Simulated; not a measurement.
Computed with DFT PBE, scalar-relativistic, plane waves, PAW. All cells share a 420 eV cutoff and Γ-centred k meshes spaced at most about 0.3 Å⁻¹ (about 0.25 or finer for metals, 2π included). No spin polarisation.

These are static total energies at zero pressure.

Two forms of RbGa₃Te₂ were relaxed alike.

A.

```cif
data_structure
_symmetry_space_group_name_H-M 'R-3m:H'
_symmetry_Int_Tables_number 166
_cell_length_a 5.3521
_cell_length_b 5.3521
_cell_length_c 25.1976
_cell_angle_alpha 90.000
_cell_angle_beta 90.000
_cell_angle_gamma 120.000
_cell_volume 625.08
loop_
_atom_site_label
_atom_site_type_symbol
_atom_site_symmetry_multiplicity
_atom_site_Wyckoff_symbol
_atom_site_fract_x
_atom_site_fract_y
_atom_site_fract_z
_atom_site_occupancy
Rb1 Rb 3 a 0.00000 0.00000 0.00000 1
Ga1 Ga 9 d 0.83333 0.66667 0.16667 1
Te1 Te 6 c 0.33333 0.66667 0.09090 1
```

B.

```cif
data_structure
_symmetry_space_group_name_H-M 'P4/mmm'
_symmetry_Int_Tables_number 123
_cell_length_a 5.0920
_cell_length_b 5.0920
_cell_length_c 8.5787
_cell_angle_alpha 90.000
_cell_angle_beta 90.000
_cell_angle_gamma 90.000
_cell_volume 222.43
loop_
_atom_site_label
_atom_site_type_symbol
_atom_site_symmetry_multiplicity
_atom_site_Wyckoff_symbol
_atom_site_fract_x
_atom_site_fract_y
_atom_site_fract_z
_atom_site_occupancy
Rb1 Rb 1 b 0.00000 0.00000 0.50000 1
Ga1 Ga 2 f 0.00000 0.50000 0.00000 1
Ga2 Ga 1 c 0.50000 0.50000 0.00000 1
Te1 Te 2 h 0.50000 0.50000 0.68144 1
```

Problem. Which would you expect to be lower, and how large is the difference?

Solution. A is lower, by 154 meV/atom. A has space group R-3m (No. 166), 34.7 Å³/atom and no gap on its mesh; B has space group P4/mmm (No. 123), 37.1 Å³/atom and no gap. Counting Te atoms around Ga and Rb (those within 1.25 times the shortest such distance or 1.15 times the sum of covalent radii; the shortest distance is added where it is long for a bond; a slash parts the counts of unlike sites), A has Rb 6, Ga 4 from 3.3 Å and B has Rb 8, Ga 2/4 from 3.7 Å. The denser one is the lower, and pressure would at first widen the difference. In A, around Rb lie 6 Te at 3.85 Å and 6 Ga at 4.47 Å; around Ga lie 4 Ga at 2.68 Å, 4 Te at 3.29 Å and 2 Rb at 4.47 Å; around Te lie 6 Ga at 3.29 Å, 1 Te at 3.82 Å and 3 Rb at 3.85 Å. In B, Rb has 8 Te at 3.92 Å; Ga on a site of symmetry mmm is surrounded by 2 Ga at 2.55 Å; Te is surrounded by 1 Ga at 2.73 Å, 1 Te at 3.11 Å, 4 Ga at 3.74 Å and 4 Rb at 3.92 Å; 1 more site not described. Both come from invented guesses. The lowest form computed isn't among them: it has space group Cmmm (No. 65), 30.6 Å³/atom and lies 49 meV/atom below the best shown.

Spin–orbit coupling, which can matter for Te, is left out. Cells relaxed within their symmetry can be saddle points. Some candidate types were left out of the draw beforehand, so a known form may be missing.
